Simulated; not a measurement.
Method: DFT PBE, scalar-relativistic, plane waves, PAW. Several structures of RbIn₃Cl₄ were relaxed, and the powder pattern of one of them was computed from 10° to 70° in 2θ (λ = 1.5406 Å; lines under 1 % are left out).

Cu Kα1 powder pattern (kinematic, no thermal factors).
| 2θ (°) | relative intensity |
| --- | --- |
| 13.57 | 1 |
| 19.24 | 1 |
| 23.62 | 46 |
| 27.34 | 100 |
| 39.05 | 74 |
| 46.15 | 25 |
| 48.33 | 26 |
| 56.42 | 12 |
| 62.01 | 10 |
| 63.81 | 32 |

Problem. Which structure gives it?
A.

```cif
data_structure
_symmetry_space_group_name_H-M 'P2/m'
_symmetry_Int_Tables_number 10
_cell_length_a 7.7889
_cell_length_b 4.5070
_cell_length_c 7.9128
_cell_angle_alpha 90.000
_cell_angle_beta 90.160
_cell_angle_gamma 90.000
_cell_volume 277.77
loop_
_atom_site_label
_atom_site_type_symbol
_atom_site_symmetry_multiplicity
_atom_site_Wyckoff_symbol
_atom_site_fract_x
_atom_site_fract_y
_atom_site_fract_z
_atom_site_occupancy
Rb1 Rb 1 c 0.00000 0.00000 0.50000 1
In1 In 1 h 0.50000 0.50000 0.50000 1
In2 In 1 a 0.00000 0.00000 0.00000 1
In3 In 1 e 0.50000 0.50000 0.00000 1
Cl1 Cl 2 n 0.83034 0.50000 0.75564 1
Cl2 Cl 2 m 0.33829 0.00000 0.74948 1
```

B.

```cif
data_structure
_symmetry_space_group_name_H-M 'Pm-3m'
_symmetry_Int_Tables_number 221
_cell_length_a 6.5182
_cell_length_b 6.5182
_cell_length_c 6.5182
_cell_angle_alpha 90.000
_cell_angle_beta 90.000
_cell_angle_gamma 90.000
_cell_volume 276.94
loop_
_atom_site_label
_atom_site_type_symbol
_atom_site_symmetry_multiplicity
_atom_site_Wyckoff_symbol
_atom_site_fract_x
_atom_site_fract_y
_atom_site_fract_z
_atom_site_occupancy
Rb1 Rb 1 a 0.00000 0.00000 0.00000 1
In1 In 3 c 0.00000 0.50000 0.50000 1
Cl1 Cl 3 d 0.50000 0.00000 0.00000 1
Cl2 Cl 1 b 0.50000 0.50000 0.50000 1
```

C.

```cif
data_structure
_symmetry_space_group_name_H-M 'Cmmm'
_symmetry_Int_Tables_number 65
_cell_length_a 8.5206
_cell_length_b 17.0038
_cell_length_c 4.3432
_cell_angle_alpha 90.000
_cell_angle_beta 90.000
_cell_angle_gamma 90.000
_cell_volume 629.25
loop_
_atom_site_label
_atom_site_type_symbol
_atom_site_symmetry_multiplicity
_atom_site_Wyckoff_symbol
_atom_site_fract_x
_atom_site_fract_y
_atom_site_fract_z
_atom_site_occupancy
Rb1 Rb 2 d 0.00000 0.00000 0.50000 1
In1 In 4 i 0.50000 0.26295 0.00000 1
In2 In 2 b 0.50000 0.00000 0.00000 1
Cl1 Cl 8 p 0.72420 0.38485 0.00000 1
```

D.

```cif
data_structure
_symmetry_space_group_name_H-M 'Pmm2'
_symmetry_Int_Tables_number 25
_cell_length_a 4.5004
_cell_length_b 7.9871
_cell_length_c 7.6947
_cell_angle_alpha 90.000
_cell_angle_beta 90.000
_cell_angle_gamma 90.000
_cell_volume 276.59
loop_
_atom_site_label
_atom_site_type_symbol
_atom_site_symmetry_multiplicity
_atom_site_Wyckoff_symbol
_atom_site_fract_x
_atom_site_fract_y
_atom_site_fract_z
_atom_site_occupancy
Rb1 Rb 1 c 0.50000 0.00000 0.83434 1
In1 In 1 a 0.00000 0.00000 0.32804 1
In2 In 1 b 0.00000 0.50000 0.66420 1
In3 In 1 d 0.50000 0.50000 0.16713 1
Cl1 Cl 2 g 0.00000 0.25093 0.00631 1
Cl2 Cl 2 h 0.50000 0.25326 0.49683 1
```

Solution. B. Its strongest line, at 2θ = 27.34°, has d = λ/(2 sin θ) = 3.259 Å and is the (2 0 0) reflection of the conventional Pm-3m cell with a = 6.518 Å. The others have their strongest lines at 22.8° (A); 29.7° (C); 25.5° (D).

The cells needn't be stable.
